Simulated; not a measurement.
The elements of this relaxed trial crystal are hidden behind letters.

```
lattice vectors (Å)
   4.6099    0.0000    0.0000
   0.0000    4.6099    0.0000
   0.0000    0.0000    9.6778
fractional positions
X 0.0000 0.0000 0.0000
Z 0.5000 0.5000 0.6693
Z 0.5000 0.5000 0.3307
Z 0.0000 0.0000 0.6732
Z 0.0000 0.0000 0.3268
Q 0.5000 0.5000 0.0000
```

All numbers below come from an electronic-structure code, DFT PBE, scalar-relativistic, plane waves, PAW. Plane waves to 420 eV, an 8×8×4 mesh through Γ for the 6-atom cell and 0.10 eV Gaussian smearing; no spin polarisation.

```
Space group                              : P4/mmm (No. 123)
Conventional cell                        : a = 4.610 Å, c = 9.678 Å
Volume per atom                          : 34.28 Å³
Density                                  : 8.74 g/cm³
Formation energy                         : −0.03 eV/atom
Gap on the 8×8×4 mesh of the 6-atom cell : 0 eV (a metal)
```

Energies are uncorrected and count from the elements' standard states at the same level.

Question: X is a p-block element of period 5, Z is a p-block element of period 6 and Q is a p-block element of period 5. Which elements are they?

Answer: X = Sn, Z = Bi, Q = Te, so the formula is SnBi4Te. Density times volume gives a mean mass of 8.74 × 34.28/1.6605 = 180.4 u per atom, and this set has 180.4 u. Sn is surrounded by 2 Bi at 3.16 Å and 4 Te at 3.26 Å; Bi on its first site is surrounded by 1 Te at 3.20 Å and 5 Bi at 3.26–3.28 Å; Te is surrounded by 2 Bi at 3.20 Å and 4 Sn at 3.26 Å; 1 more site not described. Swapping Sn and Te gives the same structure, so either order is right.

Spin–orbit coupling, which can matter for Bi and Te, is left out. Symmetry constrained the relaxation, so the result can be a saddle point. Another cell of the same search, in P3m1, lies 44 meV/atom lower, so this cell isn't the stable form at this level.

Time and hardware: 3 of the runs behind this (PBE cell relaxation; inputs of 6 atoms) took 64 s to 9.7 min of wall time each, on one thread of Intel Xeon Platinum 8259CL (Skylake/Cascade Lake). Launch command: `dft run input.yaml --threads 1 --pin off --max-ram 2560MiB --backend cpu --events-out ev --progress --plain --runs-dir out`. The hosts were shared, so the times are rough. The program was a development build.
